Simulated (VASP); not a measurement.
# AlNi: convergence with the k-mesh and precision settings, part 2 of 3

A convergence test on AlNi: the k-mesh and precision settings. The atoms are off their equilibrium sites, so that forces can be compared too. The series runs use PBE. The atoms of the start are displaced at random from the sites of a Pm-3m cell.

VASP 6.6.1; PBE, spin-polarised from a ferromagnetic start (one magnetic atom a cell); plane waves and PAW (Al, Ni).

So far. Step 6 (K-mesh: 7 7 7): Against the run before the energy moves by -28.85 meV an atom and the pressure by -0.78 GPa, after 14 cycles in 13 s.

The database entry behind the starting cell differs from later determinations by our own check (about 0.2 % short), so it need not match the best structure at ambient conditions.

### 7. K-mesh: 9 9 9

The input, INCAR:

```
SYSTEM = AlNi
PREC = Accurate
ENCUT = 400
EDIFF = 1E-06
NELM = 100
ISMEAR = -1
SIGMA = 0.05
LREAL = .FALSE.
ALGO = Normal
GGA = PE
NBANDS = 13
ISPIN = 2
MAGMOM = 0 1
LMAXMIX = 4
LORBIT = 11
LWAVE = .FALSE.
LCHARG = .FALSE.
KPAR = 2
ISIF = 2
```

The input, POSCAR:

```
AlNi
1.0
    2.8810000000      0.0000000000      0.0000000000
    0.0000000000      2.8810000000      0.0000000000
    0.0000000000      0.0000000000      2.8810000000
Al Ni
1 1
Direct
   -0.0010260000     -0.0254770000     -0.0018470000
    0.5060500000      0.5109750000      0.4977140000
```

The input, KPOINTS:

```
Automatic mesh
0
Gamma
9 9 9
0 0 0
```

Potentials, in the order of the species: Al and Ni (PBE family, release 64).

Started as:

```
mpirun -np 2 vasp_std
```

Log:

```text
[... set-up lines as in an earlier step ...]
 entering main loop
       N       E                     dE             d eps       ncg     rms          rms(c)
DAV:   1     0.348598912146E+02    0.34860E+02   -0.47788E+03 19497   0.888E+02
DAV:   2    -0.105796635459E+02   -0.45440E+02   -0.41287E+02 20025   0.166E+02
DAV:   3    -0.118718894544E+02   -0.12922E+01   -0.12830E+01 23521   0.327E+01
DAV:   4    -0.118888444667E+02   -0.16955E-01   -0.16951E-01 21589   0.347E+00
[...]
DAV:  12    -0.105024004458E+02   -0.92445E-04   -0.13796E-04 24074   0.142E-01    0.471E-02
DAV:  13    -0.105024054020E+02   -0.49562E-05   -0.18255E-05 25434   0.449E-02    0.131E-02
DAV:  14    -0.105024054073E+02   -0.53412E-08   -0.23829E-06 12460   0.170E-02
   1 F= -.10502405E+02 E0= -.10499107E+02  d E =-.659612E-02  mag=    -0.0001
```

The job ended after 27 s (2 MPI ranks of Intel Xeon 6975P-C (Granite Rapids), shared host; peak memory 0.44 GiB).

OUTCAR, selected parts (step 7):

```text
  Total        0.3959953      0.3075900      0.4000512      0.0457582     -0.0028565     -0.0006434
  in kB       26.5320514     20.6088152     26.8037977      3.0658408     -0.1913868     -0.0431117
  external PRESSURE =      24.6482214 kB  Pullay stress =       0.0000000 kB

 POSITION                                       TOTAL-FORCE (eV/Angst)
 -----------------------------------------------------------------------------------
      2.87804      2.80760      2.87568         0.126297      0.628372     -0.007776
      1.45793      1.47212      1.43391        -0.126297     -0.628372      0.007776
 -----------------------------------------------------------------------------------
    total drift:                                0.000056     -0.000028     -0.000139

  FREE ENERGIE OF THE ION-ELECTRON SYSTEM (eV)
  ---------------------------------------------------
  free  energy   TOTEN  =       -10.5024054073 eV

  energy  without entropy=      -10.4958092850  energy(sigma->0) =      -10.49910735

[... 2 parts as in an earlier step ...]

[... 2 further parts left out ...]
[key lines of the parts left out:]
E-fermi :  10.0213
```

Against the run before the energy moves by +9.04 meV an atom and the pressure by -0.03 GPa, after 14 cycles in 27 s.

### 8. K-mesh: 11 11 11

INCAR is that of step 7.

POSCAR is that of step 7.

The input, KPOINTS:

```
Automatic mesh
0
Gamma
11 11 11
0 0 0
```

Started as:

```
mpirun -np 2 vasp_std
```

Log:

```text
[... set-up lines as in an earlier step ...]
 entering main loop
       N       E                     dE             d eps       ncg     rms          rms(c)
DAV:   1     0.345854519351E+02    0.34585E+02   -0.48125E+03 35633   0.891E+02
DAV:   2    -0.105875609067E+02   -0.45173E+02   -0.41026E+02 36537   0.166E+02
DAV:   3    -0.118659513629E+02   -0.12784E+01   -0.12688E+01 42356   0.325E+01
DAV:   4    -0.118828437915E+02   -0.16892E-01   -0.16888E-01 39621   0.346E+00
[...]
DAV:  12    -0.105034160508E+02   -0.66608E-04   -0.14875E-04 41860   0.140E-01    0.419E-02
DAV:  13    -0.105034195804E+02   -0.35295E-05   -0.97668E-06 41794   0.327E-02    0.180E-02
DAV:  14    -0.105034200450E+02   -0.46458E-06   -0.50726E-06 27450   0.252E-02
   1 F= -.10503420E+02 E0= -.10499034E+02  d E =-.877211E-02  mag=    -0.0001
```

It took 50 s on 2 MPI ranks; peak memory 0.63 GiB.

Parts of OUTCAR (step 8):

```text
  Total        0.4414723      0.3553934      0.4454276      0.0463242     -0.0028928     -0.0006522
  in kB       29.5790536     23.8116870     29.8440621      3.1037634     -0.1938214     -0.0437007
  external PRESSURE =      27.7449342 kB  Pullay stress =       0.0000000 kB

 POSITION                                       TOTAL-FORCE (eV/Angst)
 -----------------------------------------------------------------------------------
      2.87804      2.80760      2.87568         0.127087      0.632683     -0.007825
      1.45793      1.47212      1.43391        -0.127087     -0.632683      0.007825
 -----------------------------------------------------------------------------------
    total drift:                                0.000062     -0.000020     -0.000139

  FREE ENERGIE OF THE ION-ELECTRON SYSTEM (eV)
  ---------------------------------------------------
  free  energy   TOTEN  =       -10.5034200450 eV

  energy  without entropy=      -10.4946479324  energy(sigma->0) =      -10.49903399

 magnetization (x)
# of ion       s       p       d       tot
------------------------------------------
    1       -0.000   0.000   0.000  -0.000
    2        0.000   0.000   0.000   0.000
--------------------------------------------------
tot         -0.000   0.000   0.000   0.000

[... 1 part as in an earlier step ...]

[... 2 further parts left out ...]
[key lines of the parts left out:]
E-fermi :  10.0215
```

Against the run before the energy moves by +0.04 meV an atom and the pressure by +0.31 GPa, after 14 cycles in 50 s.

### 9. K-mesh: 14 14 14

INCAR is that of step 8.

POSCAR is that of step 8.

The input, KPOINTS:

```
Automatic mesh
0
Gamma
14 14 14
0 0 0
```

Started as:

```
mpirun -np 2 vasp_std
```

Log:

```text
[... set-up lines as in an earlier step ...]
 entering main loop
       N       E                     dE             d eps       ncg     rms          rms(c)
DAV:   1     0.344111659930E+02    0.34411E+02   -0.48072E+03 73901   0.889E+02
DAV:   2    -0.105788961234E+02   -0.44990E+02   -0.40904E+02 75217   0.165E+02
DAV:   3    -0.118654999778E+02   -0.12866E+01   -0.12773E+01 87964   0.326E+01
DAV:   4    -0.118824479219E+02   -0.16948E-01   -0.16943E-01 81966   0.346E+00
[...]
DAV:  12    -0.105055945946E+02   -0.78732E-04   -0.15315E-04 89557   0.144E-01    0.430E-02
DAV:  13    -0.105055986861E+02   -0.40915E-05   -0.11742E-05 90346   0.359E-02    0.163E-02
DAV:  14    -0.105055989323E+02   -0.24616E-06   -0.38847E-06 53407   0.220E-02
   1 F= -.10505599E+02 E0= -.10501613E+02  d E =-.797136E-02  mag=    -0.0001
```

Run time: 1.7 min. Hardware: 2 MPI ranks; peak memory 1.1 GiB.

Parts of OUTCAR (step 9):

```text
  Total        0.4163146      0.3301719      0.4202712      0.0461582     -0.0028814     -0.0006480
  in kB       27.8934638     22.1218248     28.1585589      3.0926423     -0.1930593     -0.0434186
  external PRESSURE =      26.0579492 kB  Pullay stress =       0.0000000 kB

 POSITION                                       TOTAL-FORCE (eV/Angst)
 -----------------------------------------------------------------------------------
      2.87804      2.80760      2.87568         0.126717      0.630648     -0.007802
      1.45793      1.47212      1.43391        -0.126717     -0.630648      0.007802
 -----------------------------------------------------------------------------------
    total drift:                                0.000058     -0.000030     -0.000139

  FREE ENERGIE OF THE ION-ELECTRON SYSTEM (eV)
  ---------------------------------------------------
  free  energy   TOTEN  =       -10.5055989323 eV

  energy  without entropy=      -10.4976275692  energy(sigma->0) =      -10.50161325

[... 2 parts as in an earlier step ...]

[... 2 further parts left out ...]
[key lines of the parts left out:]
E-fermi :   9.9974
```

Against the run before the energy moves by -1.29 meV an atom and the pressure by -0.17 GPa, after 14 cycles in 1.7 min.

### 10. The k-mesh series as a table

This step: convergence of PBE results with the mesh; plane waves and PAW (VASP 6.6.1).

No new run; the numbers come from the runs before.

Differences are taken from the run with 14 14 14. Results of the series, by row:

| setting | status | energy less the reference (meV/atom) | pressure (GPa) | largest force difference (meV/Å) | moment (μB) | SCF cycles | wall time (s) |
| --- | --- | --- | --- | --- | --- | --- | --- |
| 2 2 2 | converged | -17.33 | 5.53 | 156.2 | 0.2489 | 13 | 1.8 |
| 3 3 3 | converged | 81.43 | 3.179 | 34.03 | 0.3228 | 14 | 2.2 |
| 4 4 4 | converged | -20.75 | 1.655 | 18.16 | -3.12e-5 | 14 | 3.8 |
| 5 5 5 | converged | 21.07 | 3.282 | 1.646 | 4.46e-4 | 19 | 7.4 |
| 7 7 7 | converged | -7.783 | 2.497 | 2.178 | 4.22e-4 | 14 | 13.2 |
| 9 9 9 | converged | 1.253 | 2.465 | 2.276 | 4.21e-4 | 14 | 27 |
| 11 11 11 | converged | 1.29 | 2.774 | 2.035 | 2.36e-4 | 14 | 50 |
| 14 14 14 | converged | 0 | 2.606 | 0 | 3.21e-4 | 14 | 100 |

### 11. Precision settings: PREC = Low

This step: PBE, spin-polarised from a ferromagnetic start (one magnetic atom a cell); plane waves and PAW (Al, Ni) (VASP 6.6.1).

PREC sets the FFT grids, and LREAL, ADDGRID and LASPH trade speed for accuracy.

Changes to INCAR since step 9:

```diff
@@ -1,3 +1,3 @@
 SYSTEM = AlNi
-PREC = Accurate
+PREC = Low
 ENCUT = 400
```

POSCAR is that of step 9.

The input, KPOINTS:

```
Automatic mesh
0
Gamma
7 7 7
0 0 0
```

Started as:

```
mpirun -np 2 vasp_std
```

Log:

```text
[... set-up lines as in an earlier step ...]
 entering main loop
       N       E                     dE             d eps       ncg     rms          rms(c)
DAV:   1     0.347128594944E+02    0.34713E+02   -0.48222E+03  9216   0.888E+02
DAV:   2    -0.105738420186E+02   -0.45287E+02   -0.41022E+02  9414   0.165E+02
DAV:   3    -0.118682618782E+02   -0.12944E+01   -0.12852E+01 10962   0.327E+01
DAV:   4    -0.118853786373E+02   -0.17117E-01   -0.17112E-01 10157   0.348E+00
DAV:   5    -0.118858861728E+02   -0.50754E-03   -0.50753E-03 11043   0.645E-01    0.124E+01
DAV:   6    -0.140198616314E+02   -0.21340E+01   -0.48097E+01 10534   0.104E+02    0.165E+01
DAV:   7    -0.105478707131E+02    0.34720E+01   -0.14509E+01 10384   0.617E+01    0.169E+00
DAV:   8    -0.105377069011E+02    0.10164E-01   -0.43687E-01 11073   0.755E+00    0.107E+00
DAV:   9    -0.105242964761E+02    0.13410E-01   -0.45792E-02 11249   0.272E+00    0.491E-01
DAV:  10    -0.105243742183E+02   -0.77742E-04   -0.11772E-03 13460   0.389E-01    0.164E-01
DAV:  11    -0.105242305814E+02    0.14364E-03   -0.94536E-04 11332   0.310E-01    0.775E-02
DAV:  12    -0.105242703462E+02   -0.39765E-04   -0.12439E-04 11064   0.123E-01    0.383E-02
DAV:  13    -0.105242655438E+02    0.48025E-05   -0.15368E-05 11268   0.564E-02    0.109E-02
DAV:  14    -0.105242655334E+02    0.10313E-07   -0.11787E-06  5242   0.127E-02
   1 F= -.10524266E+02 E0= -.10521232E+02  d E =-.606805E-02  mag=    -0.0001
```

Wall time 5.8 s (2 MPI ranks); peak memory 0.28 GiB.

OUTCAR, selected parts (step 11):

```text
   NELECT =      13.0000    total number of electrons

 E-fermi :  10.1835

 spin component 1
 k-point     1 :       0.0000    0.0000    0.0000
  band No.  band energies     occupation
    ...
      2       6.8029      1.00000
      3       6.8139      1.00000
      4       8.4949      1.00000
      5       8.5063      1.00000
      6       8.5067      1.00000
      7      15.5260      0.00000
      8      15.5288      0.00000
      9      15.5384      0.00000
     10      18.1718      0.00000
     11      18.1756      0.00000
    ...

 k-point     2 :       0.1429    0.0000    0.0000
  band No.  band energies     occupation
    ...
      2       6.7528      1.00000
      3       6.8959      1.00000
      4       8.3430      1.00000
      5       8.3561      1.00000
      6       8.5229      1.00000
      7      12.9514      0.00000
      8      16.0154      0.00000
      9      16.0353      0.00000
     10      18.1967      0.00000
     11      20.2860      0.00000
    ...

  Total        0.4310642      0.3538639      0.4368709      0.0440625     -0.0015940     -0.0000986
  in kB       28.8817003     23.7092096     29.2707549      2.9522287     -0.1067980     -0.0066070
  external PRESSURE =      27.2872216 kB  Pullay stress =       0.0000000 kB

 POSITION                                       TOTAL-FORCE (eV/Angst)
 -----------------------------------------------------------------------------------
      2.87804      2.80760      2.87568         0.131519      0.634990     -0.011460
      1.45793      1.47212      1.43391        -0.131519     -0.634990      0.011460
 -----------------------------------------------------------------------------------
    total drift:                               -0.011371     -0.027481      0.004393

  FREE ENERGIE OF THE ION-ELECTRON SYSTEM (eV)
  ---------------------------------------------------
  free  energy   TOTEN  =       -10.5242655334 eV

  energy  without entropy=      -10.5181974842  energy(sigma->0) =      -10.52123151

[... 7 parts as in an earlier step ...]

[... 16 further parts left out ...]
```

The k-mesh is coarse for a metal.

This step gave:

```yaml
irreducible_k_points: 172
free_energy_toten: -10.52 eV
energy_at_zero_smearing: -10.52 eV
fermi_energy: 10.18 eV
pressure: 2.729 GPa
```

The series starts at -5.2606 eV an atom and 2.73 GPa, after 14 cycles in 5.8 s.

### 12. Precision settings: PREC = Medium

Changes to INCAR since step 11:

```diff
@@ -1,3 +1,3 @@
 SYSTEM = AlNi
-PREC = Low
+PREC = Medium
 ENCUT = 400
```

POSCAR is that of step 11.

KPOINTS is that of step 11.

Started as:

```
mpirun -np 2 vasp_std
```

Log:

```text
[... set-up lines as in an earlier step ...]
 entering main loop
       N       E                     dE             d eps       ncg     rms          rms(c)
DAV:   1     0.347153462755E+02    0.34715E+02   -0.48222E+03  9216   0.888E+02
DAV:   2    -0.105715293252E+02   -0.45287E+02   -0.41022E+02  9414   0.165E+02
DAV:   3    -0.118660908919E+02   -0.12946E+01   -0.12853E+01 10962   0.327E+01
DAV:   4    -0.118832078386E+02   -0.17117E-01   -0.17113E-01 10157   0.348E+00
[...]
DAV:  12    -0.105202257137E+02   -0.39375E-04   -0.12329E-04 11046   0.122E-01    0.383E-02
DAV:  13    -0.105202208782E+02    0.48355E-05   -0.15351E-05 11289   0.563E-02    0.109E-02
DAV:  14    -0.105202208637E+02    0.14446E-07   -0.11784E-06  5247   0.127E-02
   1 F= -.10520221E+02 E0= -.10517185E+02  d E =-.607110E-02  mag=    -0.0001
```

The job ended after 5.8 s (2 MPI ranks; peak memory 0.29 GiB).

OUTCAR, selected parts (step 12):

```text
  Total        0.3959278      0.3197286      0.3977205      0.0476587     -0.0028903     -0.0003885
  in kB       26.5275320     21.4221093     26.6476414      3.1931756     -0.1936542     -0.0260311
  external PRESSURE =      24.8657609 kB  Pullay stress =       0.0000000 kB

 POSITION                                       TOTAL-FORCE (eV/Angst)
 -----------------------------------------------------------------------------------
      2.87804      2.80760      2.87568         0.126709      0.629054     -0.007975
      1.45793      1.47212      1.43391        -0.126709     -0.629054      0.007975
 -----------------------------------------------------------------------------------
    total drift:                               -0.000816     -0.001421      0.000462

  FREE ENERGIE OF THE ION-ELECTRON SYSTEM (eV)
  ---------------------------------------------------
  free  energy   TOTEN  =       -10.5202208637 eV

  energy  without entropy=      -10.5141497630  energy(sigma->0) =      -10.51718531

[... 3 parts as in an earlier step ...]

[... 1 further part left out ...]
[key lines of the parts left out:]
E-fermi :  10.1828
```

Against the first of the series the energy moves by +2.02 meV an atom and the pressure by -0.24 GPa, after 14 cycles in 5.8 s.

### 13. Precision settings: PREC = Normal

Changes to INCAR since step 12:

```diff
@@ -1,3 +1,3 @@
 SYSTEM = AlNi
-PREC = Medium
+PREC = Normal
 ENCUT = 400
```

POSCAR is that of step 12.

KPOINTS is that of step 12.

Started as:

```
mpirun -np 2 vasp_std
```

Log:

```text
[... set-up lines as in an earlier step ...]
 entering main loop
       N       E                     dE             d eps       ncg     rms          rms(c)
DAV:   1     0.347152104729E+02    0.34715E+02   -0.48222E+03  9216   0.888E+02
DAV:   2    -0.105716729865E+02   -0.45287E+02   -0.41022E+02  9414   0.165E+02
DAV:   3    -0.118662306187E+02   -0.12946E+01   -0.12853E+01 10962   0.327E+01
DAV:   4    -0.118833474943E+02   -0.17117E-01   -0.17113E-01 10157   0.348E+00
[...]
DAV:  12    -0.105202608977E+02   -0.39401E-04   -0.12347E-04 11046   0.122E-01    0.383E-02
DAV:  13    -0.105202560724E+02    0.48254E-05   -0.15340E-05 11289   0.563E-02    0.109E-02
DAV:  14    -0.105202560558E+02    0.16588E-07   -0.11773E-06  5247   0.127E-02
   1 F= -.10520256E+02 E0= -.10517220E+02  d E =-.607158E-02  mag=    -0.0001
```

Run time: 6.4 s. Hardware: 2 MPI ranks; peak memory 0.29 GiB.

From OUTCAR (step 13):

```text
  Total        0.3992284      0.3166047      0.4031892      0.0469938     -0.0027208     -0.0005171
  in kB       26.7486719     21.2128092     27.0140474      3.1486260     -0.1822985     -0.0346431
  external PRESSURE =      24.9918428 kB  Pullay stress =       0.0000000 kB

 POSITION                                       TOTAL-FORCE (eV/Angst)
 -----------------------------------------------------------------------------------
      2.87804      2.80760      2.87568         0.126710      0.629032     -0.008016
      1.45793      1.47212      1.43391        -0.126710     -0.629032      0.008016
 -----------------------------------------------------------------------------------
    total drift:                               -0.000890     -0.001808      0.000546

  FREE ENERGIE OF THE ION-ELECTRON SYSTEM (eV)
  ---------------------------------------------------
  free  energy   TOTEN  =       -10.5202560558 eV

  energy  without entropy=      -10.5141844786  energy(sigma->0) =      -10.51722027

[... 3 parts as in an earlier step ...]

[... 1 further part left out ...]
[key lines of the parts left out:]
E-fermi :  10.1827
```

Against the first of the series the energy moves by +2.01 meV an atom and the pressure by -0.23 GPa, after 14 cycles in 6.4 s.

### 14. Precision settings: PREC = Single

Changes to INCAR since step 13:

```diff
@@ -1,3 +1,3 @@
 SYSTEM = AlNi
-PREC = Normal
+PREC = Single
 ENCUT = 400
```

POSCAR is that of step 13.

KPOINTS is that of step 13.

Started as:

```
mpirun -np 2 vasp_std
```

Log:

```text
[... set-up lines as in an earlier step ...]
 entering main loop
       N       E                     dE             d eps       ncg     rms          rms(c)
DAV:   1     0.347157658259E+02    0.34716E+02   -0.48224E+03  9216   0.889E+02
DAV:   2    -0.105710761441E+02   -0.45287E+02   -0.41022E+02  9414   0.165E+02
DAV:   3    -0.118656500550E+02   -0.12946E+01   -0.12853E+01 10962   0.327E+01
DAV:   4    -0.118827674671E+02   -0.17117E-01   -0.17113E-01 10162   0.348E+00
[...]
DAV:  11    -0.105199609130E+02    0.14391E-03   -0.93523E-04 11337   0.308E-01    0.773E-02
DAV:  13    -0.105199954433E+02    0.48350E-05   -0.15357E-05 11273   0.563E-02    0.109E-02
DAV:  14    -0.105199954282E+02    0.15172E-07   -0.11801E-06  5247   0.127E-02
   1 F= -.10519995E+02 E0= -.10516960E+02  d E =-.607125E-02  mag=    -0.0001
```

It took 13 s on 2 MPI ranks; peak memory 0.29 GiB.

From OUTCAR (step 14):

```text
  Total        0.4029084      0.3247353      0.4073978      0.0458305     -0.0022133     -0.0002320
  in kB       26.9952335     21.7575652     27.2960321      3.0706831     -0.1482929     -0.0155457
  external PRESSURE =      25.3496103 kB  Pullay stress =       0.0000000 kB

 POSITION                                       TOTAL-FORCE (eV/Angst)
 -----------------------------------------------------------------------------------
      2.87804      2.80760      2.87568         0.121810      0.621385     -0.006241
      1.45793      1.47212      1.43391        -0.121810     -0.621385      0.006241
 -----------------------------------------------------------------------------------
    total drift:                                0.008779      0.014594     -0.003508

  FREE ENERGIE OF THE ION-ELECTRON SYSTEM (eV)
  ---------------------------------------------------
  free  energy   TOTEN  =       -10.5199954282 eV

  energy  without entropy=      -10.5139241810  energy(sigma->0) =      -10.51695980

[... 3 parts as in an earlier step ...]

[... 1 further part left out ...]
[key lines of the parts left out:]
E-fermi :  10.1831
```

Against the first of the series the energy moves by +2.14 meV an atom and the pressure by -0.19 GPa, after 14 cycles in 13 s.

### 15. Precision settings: PREC = Accurate

Changes to INCAR since step 14:

```diff
@@ -1,3 +1,3 @@
 SYSTEM = AlNi
-PREC = Single
+PREC = Accurate
 ENCUT = 400
```

POSCAR is that of step 14.

KPOINTS is that of step 14.

Started as:

```
mpirun -np 2 vasp_std
```

Log:

```text
[... set-up lines as in an earlier step ...]
 entering main loop
       N       E                     dE             d eps       ncg     rms          rms(c)
[... 14 cycles as in an earlier step ...]
   1 F= -.10520215E+02 E0= -.10517179E+02  d E =-.607197E-02  mag=    -0.0001
```

Wall time 14 s (2 MPI ranks); peak memory 0.32 GiB; 28 s of CPU time.

From OUTCAR (step 15):

```text
[... 7 parts as in an earlier step ...]

[... 1 further part left out ...]
[key lines of the parts left out:]
E-fermi :  10.1827
```

Against the first of the series the energy moves by +2.03 meV an atom and the pressure by -0.23 GPa, after 14 cycles in 14 s.

(Part 2 of 3 ends here.)

[Lines on the potential files, build, host, timing and source positions are cut from VASP's logs without a mark.]

[Logs are printed without paths, hosts, clocks, repeated set-up lines and the standing remarks that a program may print on its own settings, such as how far it seeks lower states.]

[Hosts, paths, dates, database ids (printed as entryN), source tags and the programs' standing remarks are cut or masked in the printed files.]

[A measured line is paired with the nearest computed mode of its activity, which favours agreement.]

[In band tables of VASP the shares of atoms and orbitals are scaled to a sum of 1 inside the atoms' spheres.]
